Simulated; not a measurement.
All numbers below come from DFT PBE, scalar-relativistic, plane waves, PAW. Settings: cutoff 420 eV, Γ-centred meshes spaced at most about 0.3 Å⁻¹, and about 0.25 Å⁻¹ or finer for metals (2π included), Gaussian smearing. No spin polarisation.

Each guess is relaxed in cell and atoms at zero pressure, on a coarse mesh first where it starts far from rest and then on a converged one. The steps can't lower the symmetry of the start, but it can rise. Energies are static (0 K, no zero-point motion).

Two unrelaxed guesses for Cd4S:

A.

```
Cd S
1.0
     5.72603    0.00000    0.00000
    -2.86302    4.95889    0.00000
     0.00000    0.00000    4.98740
Cd S
4 1
Direct
  0.50000 0.00000 0.00000
  0.00000 0.50000 0.00000
  0.50000 0.50000 0.00000
  0.00000 0.00000 0.00000
  0.00000 0.00000 0.50000
```

B.

```
Cd S
1.0
     4.91096    0.00000    0.00000
    -2.45548    4.25301    0.00000
     0.00000    0.00000    4.22060
Cd S
4 1
Cartesian
  0.0000 2.8354 0.0000
  2.4555 1.4177 0.0000
  0.0000 2.8354 2.1103
  2.4555 1.4177 2.1103
  0.0000 0.0000 0.0000
```

Question: Which guess leads to the lower structure, and by how much?

Answer: A ends lower, by 13 meV/atom. A: P6/mmm at 28.3 Å³/atom → P6/mmm at 31.3 Å³/atom; B: P6/mmm at 17.6 Å³/atom → P6/mmm at 27.1 Å³/atom. Counting Cd atoms around S (those within 1.25 times the shortest such distance or 1.15 times the sum of covalent radii; the shortest distance is added where it is long for a bond), the end of A has S 2 and the end of B has S 6 from 3.0 Å. End of A. Conventional cell: a = 5.965 Å, c = 5.074 Å. Cd on a site of symmetry mmm has 6 Cd at 2.98 Å; around Cd on a site of symmetry 6/mmm lie 2 S at 2.54 Å and 6 Cd at 2.98 Å; S is surrounded by 2 Cd at 2.54 Å. End of B. Conventional cell: a = 5.110 Å, c = 5.995 Å. Around Cd on its first site lie 5 Cd at 2.95–3.00 Å and 3 S at 2.95 Å; Cd on its second site is surrounded by 5 Cd at 2.95–3.00 Å; S has 6 Cd at 2.95 Å.

Ends held by symmetry can be saddle points. Neither end is the lowest form computed: that has space group P4/mmm (No. 123) and lies 16 meV/atom below the better end. Even the lowest of the cells shown lies +0.14 eV/atom against the elements. For metals, differences of a few meV/atom aren't resolved. Some structure types and database cells were kept out of the candidates from the start, so a known form may be missing.
